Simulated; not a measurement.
Theory: DFT PBE, scalar-relativistic, plane waves, PAW. Settings: cutoff 420 eV, Γ-centred meshes spaced at most about 0.3 Å⁻¹, and about 0.25 Å⁻¹ or finer for metals (2π included), Gaussian smearing. No spin polarisation.

These are static total energies at zero pressure.

Two relaxed structures of Ti4Ge3:

A. Space group I-43d (No. 220), cubic, a = 7.728 Å. Around Ti lie 3 Ge at 2.59 Å, 3 Ge at 2.77 Å and 3 Ti at 2.96 Å; Ge is surrounded by 4 Ti at 2.59 Å and 4 Ti at 2.77 Å.

B. Space group I4/mmm (No. 139), tetragonal, a = 3.414 Å, c = 19.448 Å. Ti on its first site is surrounded by 5 Ge at 2.70–2.76 Å, 5 Ti at 2.74–2.88 Å and 4 Ti at 3.41 Å; around Ti on its second site lie 2 Ti at 2.67–2.74 Å, 8 Ge at 2.76–2.87 Å and 4 Ti at 3.41 Å; Ge on a site of symmetry 4mm is surrounded by 9 Ti at 2.70–2.87 Å, 1 Ge at 2.88 Å and 4 Ge at 3.41 Å; Ge on a site of symmetry 4/mmm is surrounded by 8 Ti at 2.76 Å, 2 Ge at 2.88 Å and 4 Ge at 3.41 Å.

Problem. Which is lower in energy, and by how much?

Solution. A is lower, by 178 meV/atom. A has space group I-43d (No. 220), 16.5 Å³/atom and no gap on its mesh; B has space group I4/mmm (No. 139), 16.2 Å³/atom and no gap. Counting Ge atoms around Ti (those within 1.25 times the shortest such distance or 1.15 times the sum of covalent radii; a slash parts the counts of unlike sites), A has Ti 6 and B has Ti 5/8. Both come from invented guesses.

Cells relaxed within their symmetry can be saddle points.
